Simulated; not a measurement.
input.yaml

```yaml
crystal:
  lattice:
    - [14.0, 0.0, 0.0]
    - [0.0, 14.4, 0.0]
    - [0.0, 0.0, 14.8]
  atoms:
    - { symbol: Ru, position: [0.5, 0.5, 0.5], spin: 4.0 }
  symmetry: { detect: false, time_reversal: true }
hamiltonian:
  xc: rpbe
  pseudopotentials:
    kind: paw
    paw:
      Ru: "pseudopotentials/Ru.paw"
basis:
  ecutwfc: 420
  fft_grid_basis: typed
kpoints:
  mp_grid: { grid: [1, 1, 1], shift: [0, 0, 0] }
magnetization:
  spin_polarized: true
scf:
  occupations: { method: fermi_dirac, width: 0.01 }
```

Terminal output

```
Engine: dft, aarch64-unknown-linux-gnu
Pseudopotentials: kind: paw
Pseudopotential: Ru, paw, valence charge 16, recommended cutoff 420 eV (normal) 
Functional definition: RPBE
  parameter kappa = 0.804
  parameter beta = 0.06672455060314922
  exchange = rpbe_x(kappa = kappa, mu = beta*pi^2/3)
  correlation = pbe_c(beta = beta)
Crystal: 1 atoms, lattice volume = 2983.680 Å³
Basis set: ecut = 420 eV, 58327 PW (Γ)
Bands: 14, of which v1, the nominal top of the filled ones, is band 8 counted from 1 (7 counted from 0)
Symmetry: 1 space group operations
k-points: 1
Non-local potential: Ru, projectors of the file, l = 0: 3, l = 1: 2, l = 2: 2, l = 3: 1
PAW form: soft (Blöchl's): semilocal exchange-correlation on the pseudo side does not see the compensation charge
PAW frozen core: Ru, regenerated for the run's functional, and the local potential with it (the file was generated under x = pbe(κ = 0.804, μ = 0.2195149727645171), c = pbe(β = 0.06672455060314922))
PAW one-centre angular grid: Ru, 590 points (default); XC on 64 Gauss nodes
Initial density: superposition of atomic densities (neutral atoms: chi_scale 0, normalization atom)
Starting moments: Σ|m| = 4 μB on 1 of 1 site
Initial wavefunctions: pseudopotential atomic-orbital guess
Functional: x = rpbe, c = pbe(β = 0.06672455060314922)
iter 1 solved again at ethr=7.18e-5 eV; its pass at ethr=3.10e-3 eV (dr2=1.15e-2 eV) is discarded
SCF iter   1: F=—  HF=-5879.421199 eV  |F-HF|=—  |Δ(HF+E_count)|=         —  Δρ=4.05e-4 (↑4.05e-4 ↓2.12e-4)  dr2=1.20e-2  dr2_m=1.64e-3  M=4.000 μB ∫|m|=4.001 μB  β_m=0.30  ethr=7.18e-5  ⟨swp⟩=2.0  Hψ=238  notcnv=0
Mixer restart at iter 1: flushing history
spin=Collinear: Resta preconditioning applied to the charge; magnetization (m = ρ↑ − ρ↓) channel mixes plain (no charge-response kernel on spin).
SCF iter   2: F=—  HF=-5879.504236 eV  |F-HF|=—  |Δ(HF+E_count)|=         —  Δρ=6.35e-3 (↑2.24e-4 ↓6.35e-3)  dr2=2.34e-1  dr2_m=2.76e-1  M=4.000 μB ∫|m|=4.002 μB  β_m=0.30  ethr=7.18e-5  ⟨swp⟩=3.0  Hψ=52  notcnv=0
Mixer restart at iter 2: flushing history
SCF iter   3: F=—  HF=-5880.139513 eV  |F-HF|=—  |Δ(HF+E_count)|=         —  Δρ=6.67e-3 (↑2.05e-4 ↓6.67e-3)  dr2=2.51e-1  dr2_m=3.15e-1  M=4.000 μB ∫|m|=4.004 μB  β_m=1.00  ethr=7.18e-5  ⟨swp⟩=2.5  Hψ=62  notcnv=0
SCF iter   4: F=—  HF=-5879.983912 eV  |F-HF|=—  |Δ(HF+E_count)|=   1.56e-1  Δρ=4.69e-4 (↑4.69e-4 ↓2.35e-4)  dr2=6.37e-4  dr2_m=3.13e-3  M=4.000 μB ∫|m|=4.008 μB  β_m=0.30  ethr=3.13e-4  ⟨swp⟩=3.0  Hψ=72  notcnv=0
SCF iter   5: F=—  HF=-5879.985054 eV  |F-HF|=—  |Δ(HF+E_count)|=   1.14e-3  Δρ=3.38e-4 (↑3.38e-4 ↓1.76e-4)  dr2=1.87e-4  dr2_m=1.70e-3  M=4.000 μB ∫|m|=4.008 μB  β_m=0.64  ethr=3.98e-6  ⟨swp⟩=2.5  Hψ=55  notcnv=0
SCF iter   6: F=—  HF=-5879.986719 eV  |F-HF|=—  |Δ(HF+E_count)|=   1.66e-3  Δρ=7.26e-5 (↑7.26e-5 ↓5.59e-5)  dr2=3.66e-4  dr2_m=3.39e-5  M=4.000 μB ∫|m|=4.009 μB  β_m=0.53  ethr=1.17e-6  ⟨swp⟩=2.0  Hψ=54  notcnv=0
SCF iter   7: F=—  HF=-5879.986595 eV  |F-HF|=—  |Δ(HF+E_count)|=   1.24e-4  Δρ=2.38e-5 (↑5.87e-6 ↓2.38e-5)  dr2=4.08e-6  dr2_m=5.15e-6  M=4.000 μB ∫|m|=4.009 μB  β_m=0.77  ethr=1.17e-6  ⟨swp⟩=2.0  Hψ=47  notcnv=0
SCF iter   8: F=—  HF=-5879.986603 eV  |F-HF|=—  |Δ(HF+E_count)|=   7.68e-6  Δρ=1.15e-5 (↑2.32e-6 ↓1.15e-5)  dr2=9.79e-7  dr2_m=1.23e-6  M=4.000 μB ∫|m|=4.009 μB  β_m=0.88  ethr=2.55e-8  ⟨swp⟩=2.0  Hψ=42  notcnv=0
SCF iter   9: F=—  HF=-5879.986605 eV  |F-HF|=—  |Δ(HF+E_count)|=   2.49e-6  Δρ=3.64e-6 (↑9.96e-7 ↓3.64e-6)  dr2=1.25e-7  dr2_m=1.08e-7  M=4.000 μB ∫|m|=4.009 μB  β_m=0.94  ethr=6.12e-9  ⟨swp⟩=2.0  Hψ=44  notcnv=0
SCF iter  10: F=—  HF=-5879.986605 eV  |F-HF|=—  |Δ(HF+E_count)|=   2.08e-7  Δρ=5.81e-7 (↑1.98e-7 ↓5.81e-7)  dr2=9.17e-9  dr2_m=2.19e-9  M=4.000 μB ∫|m|=4.009 μB  β_m=0.86  ethr=7.78e-10  ⟨swp⟩=2.5  Hψ=45  notcnv=0
SCF iter  11: F=-5879.986605 eV  HF=-5879.986605 eV  |F-HF|=5.77e-10  |Δ(HF+E_count)|=   1.05e-9  Δρ=2.28e-7 (↑4.87e-8 ↓2.28e-7)  dr2=4.60e-10  dr2_m=4.41e-10  M=4.000 μB ∫|m|=4.009 μB  ethr=5.73e-11  ⟨swp⟩=1.0  Hψ=79  notcnv=0
SCF 1 converged in 11 iterations: F = -5879.986605 eV  dr2 = 4.60e-10
iteration 11: the least curvature of the free energy that was read at this close is 0.003 (0.100 in the run's own bands): near zero (its residual is 0.004), and the free energy falls along no way that was tried (none was if the reading's last walks met no value under 0.05)
SCF converged after 11 iterations
Magnetization: 4.0000 μB (10.0000 up, 6.0000 down)
Absolute magnetization: 4.0067 μB (∫|ρ↑−ρ↓|, with the PAW one-centre terms)
Spin contamination: 0.0019 ħ² per cell (⟨S²⟩ above its minimum at these occupations)
Per-site moments (μB) at R_I (Å): [(3.9999236951247252, 5.775)]
Free energy (F): -5879.986605 eV
Harris-Foulkes:  -5879.986605 eV  (|F-HF|=5.77e-10)
Internal energy: -5879.986605 eV  (E = F + TS)
E sigma→0 (E₀):  -5879.986605 eV
Fermi energy:    -3.626317 eV
--- Per-component energies (eV) ---
  E_band       = -468.248928
  E_kinetic    = 513.848554
  E_local      = -4573.734351  (includes V_loc(G=0)·N_el)
  E_nonlocal   = 351.554396
  E_hartree    = 1849.409780
  E_xc         = -185.810381
  E_vxc        = -231.499409  (∫ρ·V_xc dr)
  E_paw        = -3472.180596  (= ΣΔE_a)
  E_vpaw       = -227.237675  (= ΣTr[D̂ρ^β])
  E_aug_tail   = -0.000167  (compensation charges beyond the density's cutoff)
  E_ewald      = -362.973644
  E_core_change = -0.100197  (= ΣΔE_core)
  E_smearing   = -0.000000  (= −TS)
  E_closure    = -0.000000  (closes the sum)
  Σ components = -5879.986605   (vs F -5879.986605, Δ=0.00e0)
--- Band table (eV) ---
  k-point 0 ↑: bands = ["-76.7686", "-46.8959", "-46.8958", "-46.8958", "-6.0949", "-6.0948", "-6.0948", "-5.3310", "-5.3309", "-4.5203", "-1.0195", "-1.0179", "-1.0160", "-0.1328"]
  k-point 0 ↓: bands = ["-74.8294", "-44.7827", "-44.7827", "-44.7827", "-4.0742", "-4.0742", "-3.1837", "-3.1556", "-3.1556", "-3.1555", "-0.2091", "-0.2037", "-0.2006", "0.1146"]
```

Timing: the run behind this took 49 s (wall time) on 2 threads (processor not recorded). The program was a development build.
